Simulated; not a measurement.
The calculation used an electronic-structure code, DFT PBE, scalar-relativistic, plane waves, PAW. All cells share a 420 eV cutoff and Γ-centred k meshes spaced at most about 0.3 Å⁻¹ (about 0.25 or finer for metals, 2π included). No spin polarisation.

These are static total energies at zero pressure.

Compare these two cells of LiSi₄, each relaxed at this level.

A. Space group C2/m (No. 12), monoclinic, a = 8.149 Å, b = 6.186 Å, c = 3.781 Å, β = 112.0°. Around Li lie 8 Si at 2.79–2.85 Å and 4 Si at 3.08 Å; Si is surrounded by 3 Si at 2.37–2.39 Å, 1 Si at 2.55 Å, 2 Li at 2.79–2.85 Å and 1 Li at 3.08 Å.

B. Space group Cmmm (No. 65), orthorhombic, a = 3.824 Å, b = 12.776 Å, c = 3.807 Å. Li is surrounded by 8 Si at 2.93 Å and 4 Si at 3.13 Å; around Si on its first site lie 3 Si at 2.28–2.32 Å and 4 Li at 2.93 Å; around Si on its second site lie 4 Si at 2.32–2.39 Å and 2 Li at 3.13 Å.

Question: Which is lower in energy, and by how much?

Answer: A is lower, by 92 meV/atom. A has space group C2/m (No. 12), 17.7 Å³/atom and no gap on its mesh; B has space group Cmmm (No. 65), 18.6 Å³/atom and no gap. Counting Si atoms around Li (those within 1.25 times the shortest such distance or 1.15 times the sum of covalent radii; the shortest distance is added where it is long for a bond), A has Li 12 and B has Li 12 from 2.9 Å. A and B both hold Si–Si bonds in all directions. The denser one is the lower, and pressure would at first widen the difference. Both come from invented guesses. Shaken at random and relaxed again, A came back. Checks on A: no imaginary mode on a 2×2×2 q mesh.

Cells without such a test can be saddle points.
